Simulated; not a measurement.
Computed with DFT PBE, scalar-relativistic, plane waves, PAW. All cells share a 420 eV cutoff and Γ-centred k meshes spaced about 0.3 Å⁻¹ or finer (0.25 for metals, 2π included). No spin polarisation.

All energies are static (0 K, no zero-point motion).

Two forms of Mg2Cd3S2 were relaxed alike.

A.

Space group P3m1 (No. 156). a = 3.649 Å, b = 3.649 Å, c = 13.153 Å, α = 90.00°, β = 90.00°, γ = 120.00°
```json
{"atom": "Mg", "site": "1b", "symmetry": "3m.", "x": "0.3333", "y": "0.6667", "z": "0.1113"}
{"atom": "Mg", "site": "1a", "symmetry": "3m.", "x": "0.0000", "y": "0.0000", "z": "0.3437"}
{"atom": "Cd", "site": "1b", "symmetry": "3m.", "x": "0.3333", "y": "0.6667", "z": "0.8632"}
{"atom": "Cd", "site": "1b", "symmetry": "3m.", "x": "0.3333", "y": "0.6667", "z": "0.5209"}
{"atom": "Cd", "site": "1c", "symmetry": "3m.", "x": "0.6667", "y": "0.3333", "z": "0.6941"}
{"atom": "S", "site": "1c", "symmetry": "3m.", "x": "0.6667", "y": "0.3333", "z": "0.2366"}
{"atom": "S", "site": "1a", "symmetry": "3m.", "x": "0.0000", "y": "0.0000", "z": "0.0041"}
```

B.

Space group R-3m:H (No. 166). a = 4.226 Å, b = 4.226 Å, c = 35.770 Å, α = 90.00°, β = 90.00°, γ = 120.00°
| atom | site | symmetry | x | y | z |
| --- | --- | --- | --- | --- | --- |
| Mg | 6c | 3m | 0.6667 | 0.3333 | 0.9680 |
| Cd | 6c | 3m | 0.3333 | 0.6667 | 0.7884 |
| Cd | 3b | -3m | 0.6667 | 0.3333 | 0.8333 |
| S | 6c | 3m | 0.3333 | 0.6667 | 0.9594 |

Question: Which would you expect to be lower, and how large is the difference?

Answer: A is lower, by 29 meV/atom. A has space group P3m1 (No. 156), 21.7 Å³/atom and no gap on its mesh; B has space group R-3m (No. 166), 26.3 Å³/atom and no gap. Counting Cd or Mg atoms around S (for each partner element, those within 1.25 times its shortest distance or 1.15 times the sum of covalent radii, where it is the nearest in units of that sum or under 1.3), A has S 6 and B has S 4. In A, Mg on its first site has 6 S at 2.53–2.68 Å, 1 Cd at 3.26 Å and 9 Mg at 3.65–3.71 Å; Cd on its first site is surrounded by 3 S at 2.81 Å, 3 Cd at 3.06 Å, 1 Mg at 3.26 Å and 6 Cd at 3.65 Å; around S on its first site lie 6 Mg at 2.53–2.68 Å; 4 more sites not described. In B, Mg is surrounded by 4 S at 2.46–2.60 Å and 3 Mg at 3.35 Å; Cd on a site of symmetry 3m is surrounded by 3 Cd at 2.92 Å; around S lie 4 Mg at 2.46–2.60 Å; 1 more site not described. Both come from trial cells of a structure search, whose lowest cell (I4/mmm, 25.3 Å³/atom) lies 16 meV/atom below the lower of the two.

For metals, differences of a few meV/atom aren't resolved. With atoms moved at random, A came back. B had no clear such test and can be a saddle point. Some types were kept out of the candidates beforehand, so the set may lack a known form.

Run times: 3 of the runs behind this (PBE cell relaxation; inputs of 7 atoms) took 84 s to 6.1 min of wall time each, on one thread of Intel Xeon 6975P-C (Granite Rapids). Launch command: `dft run input.yaml --threads 1 --pin off --max-ram 2560MiB --backend cpu --events-out ev --progress --plain --runs-dir out`. The hosts were shared with other jobs. The program was a development build.
